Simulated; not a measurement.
# Transmission past a defect: zigzag graphene nanoribbon (N = 5, H edges), N in place of one edge or surface C, part 2 of 4

What does the defect do to the conductance?

DFT PBE, plane waves, PAW; relaxation of a wire's period (the session's first sound run).

So far. Step 2 (Relaxation of atoms and period): The cell's length comes to 2.463 Å with an absolute moment of 0.82 μB a cell.

**3. The perfect wire**

This step: DFT PBE, plane waves, PAW; channels and complex bands of a perfect wire.

At the relaxed period the Bloch states of the perfect wire are found at each energy: those that move forward count the open channels, and those that decay describe how a disturbance dies away inside the wire itself. An energy step of 0.035 eV is under the 0.039 eV that the program asks for its thermal average at 300 K.

Contents of input.yaml:

```yaml
crystal:
  lattice:
    - [18.37, 0.0, 0.0]
    - [0.0, 7.0, 0.0]
    - [0.0, 0.0, 2.463364643]
  atoms:
    - { symbol: H, position: [0.18914904, 0.5, 0.0] }
    - { symbol: C, position: [0.248602645, 0.5, 0.0], spin: 0.16 }
    - { symbol: C, position: [0.402733647, 0.5, 0.0] }
    - { symbol: C, position: [0.480711591, 0.5, 0.0] }
    - { symbol: C, position: [0.635725333, 0.5, 0.0], spin: -0.09 }
    - { symbol: C, position: [0.714301068, 0.5, 0.0], spin: 0.07 }
    - { symbol: C, position: [0.285698967, 0.5, 0.5], spin: -0.07 }
    - { symbol: C, position: [0.364274613, 0.5, 0.5], spin: 0.09 }
    - { symbol: C, position: [0.51928828, 0.5, 0.5] }
    - { symbol: C, position: [0.597266255, 0.5, 0.5] }
    - { symbol: C, position: [0.751397446, 0.5, 0.5], spin: -0.16 }
    - { symbol: H, position: [0.810851115, 0.5, 0.5] }
magnetization:
  spin_polarized: true
kpoints:
  mp_grid: { grid: [1, 1, 33] }
scf:
  occupations: { method: fermi_dirac, width: 0.05 }
hamiltonian:
  xc: pbe
output:
  transmission:
    e_range: [-1.5, 1.5]
    de: 0.035
    kmesh: [1, 1]
    reduced_basis: true
    leads: [[0, 0]]
```

Command:

```sh
$ dft run input.yaml --threads 16 --pin off --max-ram 61440MiB --backend cuda --events-out ev --progress --plain --runs-dir out
```

Numbers of over 12 decimals in the logs are rounded to 6 here.

The program printed:

```text
[...]
Crystal: 12 atoms, lattice volume = 316.764 Å³
Basis set: ecut = 420 eV, 6155 PW (Γ)
Bands: 34, of which v1, the nominal top of the filled ones, is band 21 counted from 1 (20 counted from 0)
Symmetry: 4 space group operations
[...]
k-points: 17 of 33
[...]
Starting moments: Σ|m| = 0.64 μB on 6 of 12 sites
[...]
SCF iter   1: F=—  HF=-2547.535089 eV  |F-HF|=—  |Δ(HF+E_count)|=         —  Δρ=3.70e-2 (↑3.70e-2 ↓3.70e-2)  dr2=1.71e1  dr2_m=1.21e-2  M=-0.000 μB ∫|m|=0.411 μB  β_m=0.30  ethr=3.10e-3  ⟨swp⟩=7.1  Hψ=6193  notcnv=0  defer=53
[...]
SCF iter   2: F=—  HF=-2543.228846 eV  |F-HF|=—  |Δ(HF+E_count)|=    4.31e0  Δρ=2.38e-2 (↑2.38e-2 ↓2.38e-2)  dr2=6.61e0  dr2_m=9.64e-3  M=0.000 μB ∫|m|=0.471 μB  β_m=0.30  ethr=3.10e-3  ⟨swp⟩=3.0  Hψ=2494  notcnv=0  defer=214
spin-set hold released at iteration 2 (site moments show no strong build): the magnetisation degrees of freedom join the quasi-Newton model from the next iteration; the mixer history was kept
SCF iter   3: F=—  HF=-2540.762576 eV  |F-HF|=—  |Δ(HF+E_count)|=    2.47e0  Δρ=5.51e-3 (↑5.50e-3 ↓5.51e-3)  dr2=2.16e-1  dr2_m=5.98e-3  M=-0.000 μB ∫|m|=0.505 μB  β_m=0.30  ethr=3.10e-3  ⟨swp⟩=4.1  Hψ=2761  notcnv=0  defer=224
[...]
SCF iter   7: F=—  HF=-2540.730870 eV  |F-HF|=—  |Δ(HF+E_count)|=   1.08e-3  Δρ=1.24e-3 (↑1.24e-3 ↓1.10e-3)  dr2=1.63e-3  dr2_m=3.70e-3  M=-0.000 μB ∫|m|=0.624 μB  β_m=0.55  ethr=5.02e-5  ⟨swp⟩=2.6  Hψ=1264  notcnv=0  defer=196
[...]
SCF iter  17: F=—  HF=-2540.740287 eV  |F-HF|=—  |Δ(HF+E_count)|=   4.76e-9  Δρ=7.62e-7 (↑6.45e-7 ↓7.62e-7)  dr2=1.03e-8  dr2_m=8.98e-10  M=0.000 μB ∫|m|=0.818 μB  β_m=0.54  ethr=1.69e-10  ⟨swp⟩=2.7  Hψ=1841  notcnv=0
[...]
SCF iter  19: F=-2540.740287 eV  HF=-2540.740287 eV  |F-HF|=3.37e-11  |Δ(HF+E_count)|=  5.32e-10  Δρ=1.38e-7 (↑1.38e-7 ↓1.29e-7)  dr2=3.24e-11  dr2_m=4.18e-11  M=-0.000 μB ∫|m|=0.819 μB  ethr=1.21e-12  ⟨swp⟩=3.0  Hψ=2479  notcnv=0
SCF 1 converged in 19 iterations: F = -2540.740287 eV  dr2 = 3.24e-11
[...]
transmission: 4 of 8 steps passed
transmission: 8 of 8 steps passed
[...]
Second SCF, for the conductance: iteration 1, dr2 7.955e-7 eV
Second SCF, for the conductance: iteration 2, dr2 2.467e-8 eV
Second SCF, for the conductance: iteration 3, dr2 6.632e-8 eV
Second SCF, for the conductance: iteration 4, dr2 3.921e-8 eV
Second SCF, for the conductance: iteration 5, dr2 2.324e-8 eV
Second SCF, for the conductance: iteration 6, dr2 3.491e-8 eV
Second SCF, for the conductance: iteration 7, dr2 2.704e-9 eV
Second SCF, for the conductance: iteration 8, dr2 1.757e-10 eV
transmission: 4 of 8 steps passed
transmission: 8 of 8 steps passed
SCF converged after 19 iterations
Magnetization: -0.0000 μB (21.0000 up, 21.0000 down)
Absolute magnetization: 0.8185 μB (∫|ρ↑−ρ↓|, with the PAW one-centre terms)
[...]
Per-site moments (μB) at R_I (Å): [(-0.00206387, 0.450517), (0.053516, 0.450517), (-0.013210, 0.585717), (0.013317, 0.586161), (-0.028499, 0.585717), (0.022675, 0.580648), (-0.022675, 0.580648), (0.028499, 0.585717), (-0.013317, 0.586161), (0.013210, 0.585717), (-0.053517, 0.450518), (0.00206389, 0.450518)]
Free energy (F): -2540.740287 eV
[...]
Internal energy: -2540.739282 eV  (E = F + TS)
E sigma→0 (E₀):  -2540.739784 eV
Entropy (-TS):   -0.001005 eV (-0.084 meV/atom)
Fermi energy:    -0.820672 eV
[...]
--- Band table (eV; the first three rows and the last of 34) ---
  k-point 0 ↑: bands = [... 17 lower, -4.8873, -4.1233, -4.0801, -3.7580, 1.6933, 2.0210, 2.4037, 2.5287, ... 9 higher]
  k-point 1 ↑: bands = [... 17 lower, -4.9579, -4.1887, -4.1015, -3.7384, 1.6900, 2.0413, 2.4252, 2.5494, ... 9 higher]
  k-point 2 ↑: bands = [... 17 lower, -5.0213, -4.3768, -4.1674, -3.6800, 1.6778, 2.1019, 2.4895, 2.6113, ... 9 higher]
  k-point 16 ↓: bands = [... 17 lower, -3.2081, -3.0671, -2.9990, -1.2472, -0.5359, 1.1528, 1.3493, 1.5824, ... 9 higher]
--- Transmission ---
  basis      : 1123 plane waves across, 4 finite elements along
  points     : 1, standing for a mesh of 1 x 1
  on the GPU : 1 up, 1 down of these points
  filling    : by a second SCF (8 iterations) under fermi_dirac of width 0.025852 eV on a mesh of 1 x 1 x 70, whose Fermi level is -0.813788 eV
  energies   : 86 from -1.500000 to 1.475000 eV about the Fermi level, 0.035000 eV apart; the leads are filled to 0.000000 eV, and channels, transmission and decay are at 0.005000 eV
  crystal 0  : H2C10, at the sites [0, 0], period 2.4634 Å: whole cells are its period
    offset         : up to 0.0000 Å between an atom of the period and one for which it stands
    filled         : 0.7 meV over the level at which it is neutral
    channels       : 0.000000e0 up, 0.000000e0 down
    conductance    : 1.3574e10 S/m² at 300 K; may be off by some 0.3 % by where its bands' edges are placed, 1.8 % from the distance to neutral
    slowest decay  : 0.0695 /Å at (0.0000, 0.0000)
```

It took 4.1 min on 1 × NVIDIA GB200 with 16 threads of Arm Neoverse V2, shared host; peak memory 13 GiB; 34 min of CPU time.

The column dr2 measures how far the density is from self-consistency, as an energy; F and HF (Harris–Foulkes) agree once it is small.

This step gave:

```yaml
channels_at_the_energy_nearest_the_fermi_level_spin_up: 0
channels_at_the_energy_nearest_the_fermi_level_spin_down: 0
conductance_of_the_lead_as_this_run_defines_it: 2.25e-4 G₀
slowest_decay_in_the_lead_at_its_filling_level: 0.0695 Å⁻¹
```

Table of open channels of the lead by energy, zero at the Fermi level:

```csv
energy (eV),spin up,spin down
-1.50,1,1
-1.40,1,1
-1.29,1,1
-1.19,1,1
-1.08,1,1
-0.97,1,1
-0.87,1,1
-0.77,1,1
-0.69,1,1
-0.59,1,1
-0.48,1,1
-0.38,2,2
-0.28,2,2
-0.17,0,0
-0.07,0,0
0.01,0,0
0.04,0,0
0.14,0,0
0.25,0,0
0.35,1,1
0.46,1,1
0.56,1,1
0.67,1,1
0.74,1,1
0.84,1,1
0.95,1,1
1.05,1,1
1.16,1,1
1.26,1,1
1.37,1,1
1.48,1,1
```

Spin up; the slowest values at each energy, most degenerate partners merged, listed up to 1.5 1/Å. The Im kz of the slowest decaying states by energy, zero at the Fermi level:

```csv
energy (eV),decay 1 (Å⁻¹),decay 2 (Å⁻¹),decay 3 (Å⁻¹),decay 4 (Å⁻¹)
-1.500,0.0677,0.156,0.357,0.407
-1.395,0.0915,0.162,0.365,0.412
-1.290,0.108,0.166,0.372,0.416
-1.185,0.119,0.169,0.379,0.421
-1.115,0.125,0.170,0.383,0.424
-1.010,0.132,0.170,0.390,0.428
-0.905,0.136,0.167,0.396,0.432
-0.800,0.138,0.163,0.401,0.435
-0.695,0.138,0.156,0.406,0.439
-0.590,0.136,0.143,0.411,0.442
-0.485,0.115,0.132,0.416,0.445
-0.415,0.130,0.144,0.419,0.447
-0.310,0.135,0.157,0.424,0.450
-0.205,0.0358,0.142,0.161,0.428
-0.100,0.0614,0.144,0.161,0.432
0.005,0.0695,0.143,0.157,0.435
0.110,0.0683,0.136,0.148,0.439
0.215,0.0541,0.118,0.127,0.442
0.285,0.0594,0.0764,0.444,0.462
0.390,0.107,0.138,0.447,0.464
0.495,0.119,0.151,0.450,0.466
0.600,0.126,0.158,0.452,0.467
0.705,0.128,0.161,0.455,0.468
0.810,0.128,0.162,0.457,0.469
0.915,0.126,0.161,0.459,0.470
0.985,0.123,0.159,0.460,0.470
1.090,0.118,0.156,0.462,0.471
1.195,0.109,0.150,0.463,0.471
1.300,0.0975,0.143,0.464,0.471
1.405,0.0816,0.135,0.466,0.471
```

Spin down; the slowest values at each energy, most degenerate partners merged, listed up to 1.5 1/Å. Table of Im kz of the slowest decaying states by energy, zero at the Fermi level:

```csv
energy (eV),decay 1 (Å⁻¹),decay 2 (Å⁻¹),decay 3 (Å⁻¹),decay 4 (Å⁻¹)
-1.500,0.0677,0.156,0.357,0.407
-1.395,0.0915,0.162,0.365,0.412
-1.290,0.108,0.166,0.372,0.416
-1.185,0.119,0.169,0.379,0.421
-1.115,0.125,0.170,0.383,0.424
-1.010,0.132,0.170,0.390,0.428
-0.905,0.136,0.167,0.396,0.432
-0.800,0.138,0.163,0.401,0.435
-0.695,0.138,0.156,0.406,0.439
-0.590,0.136,0.143,0.411,0.442
-0.485,0.115,0.132,0.416,0.445
-0.415,0.130,0.144,0.419,0.447
-0.310,0.135,0.157,0.424,0.450
-0.205,0.0358,0.142,0.161,0.428
-0.100,0.0614,0.144,0.161,0.432
0.005,0.0695,0.143,0.157,0.435
0.110,0.0683,0.136,0.148,0.439
0.215,0.0540,0.118,0.127,0.442
0.285,0.0594,0.0765,0.444,0.462
0.390,0.107,0.138,0.447,0.464
0.495,0.119,0.151,0.450,0.466
0.600,0.126,0.158,0.452,0.467
0.705,0.128,0.161,0.455,0.468
0.810,0.128,0.162,0.457,0.469
0.915,0.126,0.161,0.459,0.470
0.985,0.123,0.159,0.460,0.470
1.090,0.118,0.156,0.462,0.471
1.195,0.109,0.150,0.463,0.471
1.300,0.0975,0.143,0.464,0.471
1.405,0.0816,0.135,0.466,0.471
```

By hand: the program gives 1.3574 × 10^10 S/m² over the cell's cross-section of 128.59 Å² = 1.286 × 10^-18 m², so one cell conducts 1.745 × 10^-8 S. Divided by G0 = 2e²/h = 7.748 × 10^-5 S this is 2.3e-4 G0, a resistance of 57291 kΩ.

At the computed energy nearest the Fermi level there are 0 spin-up and 0 spin-down channels, and the thermal average gives 2.3e-4 G₀.

(Part 2 of 4 ends here.)

[Logs are printed without paths, hosts, clocks, repeated set-up lines and the standing remarks that a program may print on its own settings, such as how far it seeks lower states.]

[Hosts, paths, dates, database ids (printed as entryN), source tags and the programs' standing remarks are cut or masked in the printed files.]
